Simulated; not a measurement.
Suppose SiGe3 takes space group P-4m2 (No. 115), with Si on 1a; Ge on 1c and 2g. This trial cell of SiGe3 was written down by chemical analogy.

All numbers below come from DFT PBE, scalar-relativistic, plane waves, PAW. Cutoff 420 eV, Γ-centred mesh, Gaussian smearing, no spin polarisation.

Formation energies are uncorrected and refer to the elements' standard structures at the same level.

Question: Give the relaxed lattice parameters and positions.

Answer:

Space group P-4m2 (No. 115). a = 4.014 Å, b = 4.014 Å, c = 5.676 Å, α = 90.00°, β = 90.00°, γ = 90.00°
```tsv
atom	site	symmetry	x	y	z
Si	1a	-4m2	0.0000	0.0000	0.0000
Ge	1c	-4m2	0.5000	0.5000	0.5000
Ge	2g	2mm.	0.5000	0.0000	0.7564
```

Si is surrounded by 4 Ge at 2.44 Å; around Ge on a site of symmetry -4m2 lie 4 Ge at 2.48 Å; Ge on a site of symmetry 2mm is surrounded by 2 Si at 2.44 Å and 2 Ge at 2.48 Å. Another local minimum with the same sites may exist.

Question: Where does its energy lie, and is it a metal?

Answer: The formation energy is +0.014 eV/atom and the gap on the 10×10×6 mesh of the 4-atom cell is 0.16 eV. The formation energy is too near zero to say whether this cell lies below the elements.

The last run used Gaussian smearing of 0.01 eV. Kohn–Sham gaps at this level usually fall short of measured ones. Small gaps are read on the mesh alone, and bands can cross between its points. A structure relaxed within its symmetry needn't be a true minimum.

Of two of the runs behind this (PBE cell relaxation; inputs of 4 atoms), the shorter took 7.2 s of wall time and the longer 40 s, on one thread of Intel Xeon 6975P-C (Granite Rapids). Launch command: `dft run input.yaml --threads 1 --pin off --max-ram 2560MiB --backend cpu --events-out ev --progress --plain --runs-dir out`. The hosts were shared, so the times are rough. The program was a development build.
